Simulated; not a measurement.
**BN: rattling a relaxed structure**

The cell was relaxed from a distorted copy of a database structure.

Method: DFT PBE, scalar-relativistic, plane waves, PAW. Plane waves to 420 eV, a k mesh through Γ of 12×12×12 on the computed 2-atom cell and Gaussian smearing (0.02 eV); no spin polarisation.

The cell below (2 atoms, space group F-43m (No. 216)) is relaxed within its symmetry.

```yaml
crystal:
  lattice:
    - [0.00000, 1.81238, 1.81238]
    - [1.81238, 0.00000, 1.81238]
    - [1.81238, 1.81238, 0.00000]
  atoms:
    - { symbol: B, position: [0.50000, 0.50000, 0.50000] }
    - { symbol: N, position: [0.25000, 0.25000, 0.25000] }
```

For the test a repeat of it with 8 atoms (edges 2.56, 4.44, 4.44 Å) was strained at random (σ = 1.5 % a component), the atoms were moved at random (σ = 0.05 Å), and all was relaxed again on a coarse 6×4×4 mesh (in the run’s order of axes) with 0.10 eV smearing, with no symmetry imposed.

Problem. What happens?

Solution. It returns, within 1 meV/atom of the unmoved cell on that mesh and with the same symmetry when read at 0.1 Å. No instability shows in this cell; modes of other wave vectors, which need another repeat, aren't tested.

Wall time of the runs, where recorded: PBE single point (8 atoms), 1.6 s; PBE cell relaxation (2 runs, 2 to 8 atoms), 1.3 to 29 s each. They ran on one thread of Intel Xeon 6975P-C (Granite Rapids). This isn't a like-for-like benchmark. The hosts were shared with other jobs. The program was a development build.
